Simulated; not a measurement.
# Two self-consistent states of TiO, blende type

Aim: solve TiO, blende type (a borrowed structure type, volume estimated) from each of its saved states, at one geometry and mesh, and see which is lowest and how they differ.

Method: DFT, PBEsol, with U_eff = 5.1 eV on Ti d, plane waves, PAW.

## (1) The system as given

It takes space group F-43m (No. 216, cubic). Conventional cell: a = 4.869 Å, b = 4.869 Å, c = 4.869 Å, α = 90.00°, β = 90.00°, γ = 90.00°. Ti (site symmetry -43m) has 4 O at 2.11 Å as nearest neighbours. Around O (site symmetry -43m) lie 4 Ti at 2.11 Å.

Coordinates:

```cif
data_structure
_symmetry_space_group_name_H-M 'P 1'
_symmetry_Int_Tables_number 1
_cell_length_a 3.4432
_cell_length_b 3.4432
_cell_length_c 4.8694
_cell_angle_alpha 90.000
_cell_angle_beta 90.000
_cell_angle_gamma 90.000
_cell_volume 57.73
loop_
_atom_site_label
_atom_site_type_symbol
_atom_site_fract_x
_atom_site_fract_y
_atom_site_fract_z
_atom_site_occupancy
Ti1 Ti 0.00000 0.00000 0.00000 1
Ti2 Ti 0.50000 0.50000 0.50000 1
O1 O 0.50000 0.00000 0.25000 1
O2 O 0.00000 0.50000 0.75000 1
```

The states: A, Ti1 up, Ti2 down (collinear spin); B, Ti1 up, Ti2 up (collinear spin). Each run reads its own saved solution as saved_state.

## (2) Run from state A

input.yaml

```yaml
crystal:
  lattice:
    - [2.43468736, 2.43468736, 0.0]
    - [-2.43468736, 2.43468736, 0.0]
    - [0.0, 0.0, 4.86937473]
  atoms:
    - { symbol: Ti, position: [0.0, 0.0, 0.0], spin: 2.0 }
    - { symbol: Ti, position: [0.5, 0.5, 0.5], spin: -2.0 }
    - { symbol: O, position: [0.5, 0.0, 0.25] }
    - { symbol: O, position: [0.0, 0.5, 0.75] }
kpoints:
  mp_grid: { grid: [7, 7, 5], shift: [0, 0, 0] }
magnetization:
  spin_polarized: true
scf:
  occupations: { method: fermi_dirac, width: 0.0439 }
  lower_state_search: "off"
  max_iter: 200
hamiltonian:
  pseudopotentials: { kind: paw }
  xc: pbesol
  hubbard:
    projectors: all-electron-ortho-atomic
    sites: [{ species: Ti, l: d, u_eff: 5.1 }]
basis:
  ecutwfc: 420
  fft_grid_basis: typed
output:
  forces: true
  stress: true
  eigenvalues: true
  bader: true
  populations: true
  elf: true
  write_potential: true
  volumetric_format: npy
  dos:
    e_range: [-12, 8]
    de: 0.05
    projected: { site_lists: { O: [O], Ti: [Ti] } }
checkpoint:
  read: saved_state
```

Log (excerpt; [...] marks lines left out):

```text
Warning: checkpoint.read: basis.xc_grid differs: saved 1, current 2 (points along each axis for each point of the dense box; where the key is left out runs that use forces, runs that use the stress, dielectric runs by a finite field, finite-displacement phonons, runs of [...]
Warning: RAYON_NUM_THREADS=1 ignored (pool sized by the plan → 1); use --threads N
Ti: projections on atomic orbitals take those of the free atom [Ne] 3s2 3p6 3d2 4s2, of charge +0.00 (hamiltonian.pseudopotentials.projection_atoms); the dataset's partial waves leave at most 4.1e-7 of an orbital's norm unspanned inside its sphere
O: projections on atomic orbitals take those of the free atom [He] 2s2 2p4, of charge +0.00 (hamiltonian.pseudopotentials.projection_atoms); the dataset's partial waves leave at most 1.9e-8 of an orbital's norm unspanned inside its sphere
[...]
Pseudopotentials: kind: paw
Pseudopotential: Ti, paw, valence charge 12, recommended cutoff 420 eV (normal), Ti.paw
Pseudopotential: O, paw, valence charge 6, recommended cutoff 420 eV (normal), O.paw
Functional definition: PBEsol
[...]
Crystal: 4 atoms, lattice volume = 57.728 Å³
Basis set: ecut = 420 eV, 1125 PW (Γ), exchange–correlation on 48×48×72 points (8 copies of the dense FFT grid, shifted against one another)
Bands: 24, of which v1, the nominal top of the filled ones, is band 18 counted from 1 (17 counted from 0)
Symmetry: 8 space group operations
Space group: P-4m2 (ITA 115), of the structure as read, at distance tolerance 3.9e-5 Å
[...]
Spin contamination: 1.9874 ħ² per cell (⟨S²⟩ above its minimum at these occupations)
Per-site moments (μB) at R_I (Å): [(1.3351391372368944, 0.8697567060089508), (-1.335139139856267, 0.8697567060089506), (-2.9912720630121416e-9, 0.8697567060089508), (-2.9912718555873783e-9, 0.8697567060089506)]
Free energy (F): -6066.131153 eV
[...]
E sigma→0 (E₀):  -6066.130376 eV
Entropy (-TS):   -0.001555 eV (-0.389 meV/atom)
Fermi energy:    9.736501 eV
[...]
--- Forces (eV/Å), atoms counted from 1 ---
  atom   1  Ti     0.00000000     0.00000000     0.00000000
  atom   2  Ti     0.00000000     0.00000000     0.00000000
  atom   3  O     -0.00000000     0.00000000     0.00000000
  atom   4  O     -0.00000000    -0.00000000    -0.00000000
[...]
--- Stress (GPa, compression-positive) ---
        5.739653       0.000000       0.000000
        0.000000       5.739653      -0.000000
        0.000000      -0.000000       4.844457
  P = ⅓ Tr σ = 5.4413 GPa (54.413 kbar)
--- Band table (eV; the first three rows and the last of 60) ---
  k-point 0 ↑: bands = ["-46.3818", "-44.8289", "-22.8870", "-22.8080", "-22.8080", "-21.3305", "-21.2612", "-21.2612", "-8.7893", "-8.0701", "3.8223", "5.7035", "5.7035", "5.7057", "6.0255", "6.0255", "8.9755", "9.2264", "9.5563", "11.4121", "15.0847", "15.0847", "15.2336", "16.0288"]
[...]
Occupation matrices written to <dir>
--- Löwdin populations: 4 sites ---
  site symbol       q [e]    m [muB]
     0     Ti     11.0091     1.9377
     1     Ti     11.0091    -1.9377
     2      O      6.9042    -0.0000
     3      O      6.9042    -0.0000
  spilling = 0.004818 (of n_electrons = 36.000000)
--- Bader charges: 4 sites ---
  site symbol  charge [e]  shift [e]    m [muB]
     0     Ti      1.4984     0.0000     1.7465
     1     Ti      1.4984     0.0000    -1.7465
     2      O     -1.4984     0.0000     0.0000
     3      O     -1.4984     0.0000     0.0000
  estimated error of the sums over rays = 2.5e-4 e
```

Wall time 31 s (1 thread of an x86-64 CPU, shared host); peak memory 0.5 GiB.

## (3) What state A looks like

Counts of states in windows (eV from the Fermi level; tetrahedra), total and projected:

```
from    to  total    up  down   O p  Ti s  Ti d
-7.0  -6.0   0.02  0.01  0.01  0.01  0.00  0.01
-6.0  -5.0   3.00  1.50  1.50  2.01  0.27  0.64
-5.0  -4.0   4.43  2.22  2.22  3.47  0.26  0.63
-4.0  -3.0   4.56  2.27  2.27  3.96  0.02  0.48
-3.0  -2.0   0.00  0.00  0.00  0.00  0.00  0.00
-2.0  -1.0   0.00  0.00  0.00  0.00  0.00  0.00
-1.0   0.0   4.00  2.00  2.00  0.68  0.04  3.25
 0.0   1.0   0.08  0.04  0.04  0.01  0.05  0.00
 1.0   2.0   0.47  0.24  0.24  0.05  0.18  0.14
 2.0   3.0   3.33  1.67  1.67  0.37  0.60  1.79
 3.0   4.0   0.11  0.05  0.05  0.01  0.01  0.06
 4.0   5.0   1.84  0.92  0.92  0.06  0.06  1.57
```

By element, from the tables in the log (a charge is positive for electrons lost):

```
element  atoms  Bader charge (e)  Bader volume (Å³)  Löwdin charge (e)  Bader moment, size (μB)
     Ti      2             +1.50               12.8              +0.99                     1.75
      O      2             -1.50               16.0              -0.90                     0.00
```

The Löwdin projection spills 0.5 % of the electrons and depends on the orbitals chosen; where it disagrees with Bader's partition, neither is an observable.

Eigenvalues of the corrected shells' occupation matrices:

```
atom  shell  spin               eigenvalues
 Ti1      d    up  0.09 0.10 0.10 0.98 0.98
 Ti1      d  down  0.04 0.04 0.09 0.09 0.09
 Ti2      d    up  0.04 0.04 0.09 0.09 0.09
 Ti2      d  down  0.09 0.10 0.10 0.98 0.98
```

The main site moments: Ti1 up, Ti2 down.

## (4) State B: the run

input.yaml: that of step 2 with these lines changed.

```diff
@@ -7,3 +7,3 @@
     - { symbol: Ti, position: [0.0, 0.0, 0.0], spin: 2.0 }
-    - { symbol: Ti, position: [0.5, 0.5, 0.5], spin: -2.0 }
+    - { symbol: Ti, position: [0.5, 0.5, 0.5], spin: 2.0 }
     - { symbol: O, position: [0.5, 0.0, 0.25] }
@@ -12,2 +12,13 @@
   mp_grid: { grid: [7, 7, 5], shift: [0, 0, 0] }
+  band_path:
+    path:
+      - [0.0, 0.0, 0.0]
+      - [0.5, 0.5, 0.0]
+      - [0.625, 0.375, 0.25]
+      - [0.75, 0.0, 0.0]
+      - [0.0, 0.0, 0.0]
+      - [0.5, 0.0, 0.5]
+      - [0.75, 0.25, 0.0]
+      - [0.5, 0.5, 0.0]
+    npoints: 8
 magnetization:
```

Log (excerpt; [...] marks lines left out):

```text
Warning: checkpoint.read: basis.xc_grid differs: saved 1, current 2 (points along each axis for each point of the dense box; where the key is left out runs that use forces, runs that use the stress, dielectric runs by a finite field, finite-displacement phonons, runs of [...]
Warning: RAYON_NUM_THREADS=1 ignored (pool sized by the plan → 1); use --threads N
Ti: projections on atomic orbitals take those of the free atom [Ne] 3s2 3p6 3d2 4s2, of charge +0.00 (hamiltonian.pseudopotentials.projection_atoms); the dataset's partial waves leave at most 4.1e-7 of an orbital's norm unspanned inside its sphere
O: projections on atomic orbitals take those of the free atom [He] 2s2 2p4, of charge +0.00 (hamiltonian.pseudopotentials.projection_atoms); the dataset's partial waves leave at most 1.9e-8 of an orbital's norm unspanned inside its sphere
[...]
[... 2 set-up lines as earlier in the session ...]
[...]
  atom   4  O     -0.00000000    -0.00000000     0.00000000
[...]
--- Stress (GPa, compression-positive) ---
        5.113110       0.000000       0.000000
        0.000000       5.113110      -0.000000
        0.000000      -0.000000       5.111277
  P = ⅓ Tr σ = 5.1125 GPa (51.125 kbar)
--- Band table (eV; the first three rows and the last of 60) ---
  k-point 0 ↑: bands = ["-46.3947", "-46.3743", "-22.9854", "-22.8424", "-22.8424", "-22.7777", "-22.7776", "-22.7776", "-8.8388", "-8.1145", "3.1046", "5.5951", "5.5951", "5.5952", "5.9383", "5.9383", "8.6598", "8.6610", "9.1371", "9.3475", "9.6183", "10.9636", "14.7215", "14.7215"]
[...]
Occupation matrices written to <dir>
--- Löwdin populations: 4 sites ---
  site symbol       q [e]    m [muB]
     0     Ti     11.0145     2.0144
     1     Ti     11.0145     2.0144
     2      O      6.8990    -0.0335
     3      O      6.8990    -0.0335
  spilling = 0.004806 (of n_electrons = 36.000000)
--- Bader charges: 4 sites ---
  site symbol  charge [e]  shift [e]    m [muB]
     0     Ti      1.4941     0.0000     1.8127
     1     Ti      1.4941     0.0000     1.8127
     2      O     -1.4941     0.0000     0.1872
     3      O     -1.4941     0.0000     0.1872
  estimated error of the sums over rays = 2.5e-4 e
```

Run time: 30 s. Hardware: 1 thread of an x86-64 CPU, shared host; peak memory 0.51 GiB.

## (5) State B: levels and charges

Counts of states in windows (eV from the Fermi level; tetrahedra), total and projected:

```
from    to  total    up  down   O p  Ti s  Ti d
-7.0  -6.0   0.32  0.32  0.00  0.17  0.03  0.12
-6.0  -5.0   1.57  1.57  0.01  1.00  0.14  0.38
-5.0  -4.0   6.19  3.53  2.65  4.89  0.36  0.82
-4.0  -3.0   3.92  0.58  3.34  3.46  0.01  0.37
-3.0  -2.0   0.00  0.00  0.00  0.00  0.00  0.00
-2.0  -1.0   0.15  0.15  0.00  0.01  0.00  0.14
-1.0   0.0   3.85  3.85  0.00  0.59  0.04  3.19
 0.0   1.0   0.09  0.07  0.01  0.01  0.05  0.01
 1.0   2.0   0.84  0.73  0.10  0.08  0.20  0.39
 2.0   3.0   2.40  1.19  1.21  0.27  0.48  1.22
 3.0   4.0   0.68  0.00  0.68  0.07  0.13  0.36
```

By element, from the tables in the log (a charge is positive for electrons lost):

```
element  atoms  Bader charge (e)  Bader volume (Å³)  Löwdin charge (e)  Bader moment, size (μB)
     Ti      2             +1.49               12.8              +0.98                     1.81
      O      2             -1.49               16.0              -0.90                     0.19
```

Löwdin charges rest on a small set of atomic orbitals that misses 0.5 % of the electrons, so they need not add up to the cell's charge and can differ from Bader's even in sign.

Eigenvalues of the corrected shells' occupation matrices:

```
atom  shell  spin               eigenvalues
 Ti1      d    up  0.11 0.11 0.11 0.98 0.98
 Ti1      d  down  0.04 0.04 0.08 0.08 0.08
 Ti2      d    up  0.11 0.11 0.11 0.98 0.98
 Ti2      d  down  0.04 0.04 0.08 0.08 0.08
```

The main site moments: Ti1 up, Ti2 up.

## (6) Comparison

```
state  free energy (meV/atom)  largest site moment (μB)  size of the net moment (μB/cell)    gap (eV)  pressure (GPa)  largest force (eV/Å)  SCF cycles
    A                     9.8                      1.75                              0.00       metal             5.4                  0.00          11
    B                     0.0                      1.81                              4.00  half-metal             5.1                  0.00          11
```

State B wins by 9.8 meV per atom over A. They differ in kind: A is a metal, B is a half-metal. Every run converged, so convergence alone does not show that a state is the lowest.
